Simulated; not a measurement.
## Two states of NiAgS2

```xyz
8
Lattice="-0.0470 5.6773 -0.0211 5.7570 -0.0470 0.0047 2.8508 2.8344 -5.1481" Properties=species:S:1:pos:R:3 pbc="T T T"
Ag    5.6617    5.6191   -0.0474
Ag    2.8846    5.6076   -2.5902
S     4.5275    4.1585   -3.8248
S     1.4258    4.0773   -1.3749
S     6.7737    6.9917   -3.9859
S     4.2666    1.4612   -1.3058
Ni    2.8267    2.8820   -0.0138
Ni    5.7384    2.6601   -2.5944
```

Level: r2SCAN, with U_eff = 4.28 eV on Ni d (atomic projectors); 500 eV; 4×4×4 Γ-centred mesh; fermi-dirac occupations (width 0.1 eV); the program, fixed geometry.

State A: Ni7 up, Ni8 down (collinear spin). State B: Ni7 up, Ni8 up (collinear spin).

Q: Compare the two self-consistent states.

A: State B is lower by 2.3 meV an atom at zero smearing; in free energy at this smearing B lies -1.1 meV an atom from A. So small a gap isn't resolved on this mesh where a state is a metal.

```json
{"state": "A", "free energy (meV/atom)": "1.1", "largest moment in a small sphere (μB)": "1.52", "net moment (μB/cell)": "0.04", "gap on mesh (eV)": "metal", "pressure (GPa)": "-0.4", "largest force (eV/Å)": "2.52"}
{"state": "B", "free energy (meV/atom)": "0.0", "largest moment in a small sphere (μB)": "1.50", "net moment (μB/cell)": "2.67", "gap on mesh (eV)": "metal", "pressure (GPa)": "-0.2", "largest force (eV/Å)": "2.54"}
```

Origin: a cell with some sites substituted, so it need not be a known compound. Caveats: another magnetic order, which this cell may not hold, can open a gap; the k mesh is coarse if the cell is a metal; atoms or cell far from equilibrium.

Timing: of two timed runs behind this (inputs of 8 atoms), the shorter took 5.3 min of wall time and the longer 5.8 min, on one thread (processor not recorded). The program was a development build.
